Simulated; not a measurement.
## Pressure against volume in NaLaMnMoO6

The structure comes from a generated guess, relaxed at this level; another structure or a mixture of phases may lie lower.

The calculation used DFT PBE, scalar-relativistic, plane waves, PAW. The final run on the 10-atom cell used 420 eV, a Γ-centred 8×8×8 mesh, 0.10 eV smearing and collinear spin.

Space group Cm (No. 8). a = 9.445 Å, b = 5.474 Å, c = 5.485 Å, α = 90.00°, β = 125.39°, γ = 90.00°
```
atom  site  symmetry       x       y       z
  Na    2a         m  0.7502  0.5000  0.7446
  La    2a         m  0.7512  0.0000  0.2571
  Mn    2a         m  0.4992  0.0000  0.4992
  Mo    2a         m  0.5011  0.5000  0.0011
   O    4b         1  0.0330  0.7480  0.2852
   O    2a         m  0.2519  0.0000  0.1878
   O    2a         m  0.2478  0.5000  0.8112
   O    4b         1  0.9664  0.7476  0.7153
```

The cell was set to several volumes, with shape and atoms relaxed at each where symmetry leaves them free. Pressure is positive in compression, and energies count from the lowest row. No row has a gap on its mesh.

```csv
row,V (Å³/atom),P (GPa),ΔE (meV/atom),largest moment (μB)
1,10.171,27.85,105.7,1.55
2,10.518,?,?,?
3,10.865,11.40,22.9,1.81
4,11.211,5.14,5.2,1.96
5,11.558,0.00,0.0,2.14
6,11.905,-1.48,1.0,2.82
7,12.252,-2.23,6.5,3.32
```

Question: Find B = −V·ΔP/ΔV from rows 4 and 6 and from rows 1 and 3, and from the two its slope B′ and its value B0 at zero pressure.

Answer: Rows 4 and 6 give −(11.211 + 11.905)/2 × (-1.48 − (5.14))/(11.905 − 11.211) = 110.3 GPa at a mean pressure of 1.83 GPa. Rows 1 and 3 give −(10.171 + 10.865)/2 × (11.40 − (27.85))/(10.865 − 10.171) = 249.3 GPa at a mean pressure of 19.62 GPa. So B′ = (249.3 − 110.3)/(19.62 − (1.83)) = 7.81 and B0 = 110.3 − 7.81 × (1.83) = 96.0 GPa. A third-order Birch–Murnaghan fit to all the energies gives B0 = 103.3 GPa and B′ = 11.7, with a misfit of 0.5 meV/atom rms that points to a change of structure or state along the series.

Question: Estimate the pressure and energy of row 2.

Answer: From row 5, V0 = 11.558 × (1 + (0.00)/96.0) = 11.558 Å³/atom. Murnaghan's form P = (B0/B′)·[(V0/V)^B′ − 1] gives (96.0/7.81) × [(11.558/10.518)^7.81 − 1] = 13.38 GPa; the computed pressure is 18.86 GPa, so the estimate is off by -5.48 GPa. The work of compression from row 3, with the mean of the two pressures, gives ΔE = 22.9 + (13.38 + 11.40)/2 × (10.865 − 10.518)/160.2 × 1000 = 49.7 meV/atom (1 eV/Å³ = 160.2 GPa); the computed value is 55.6 meV/atom. Its largest moment is 1.66 μB.

No Hubbard U is applied to the 3d shell of Mn. The magnetic state reached may not be the lowest. All volumes keep the k mesh of the relaxed cell. The moments change along the series, which bends the curve. A later test with randomly moved atoms came back to the same energy, though modes that don't fit the test's cell weren't probed.

Wall-clock times with 10 atoms in the input, where recorded: PBE single point, 20 s on 8 threads; PBE cell relaxation, 1.7 min on 8 threads; PBE fixed-volume relaxation (6 runs), 6 to 12 min each on 5 threads. They ran on AMD EPYC 7R43 (Zen 3). Launch command of the longest: `dft run input.yaml --threads 5 --pin off --max-ram 17920MiB --backend cpu --events-out ev --progress --plain --runs-dir out`. This isn't a like-for-like benchmark. The hosts were shared, and the program was a development build.
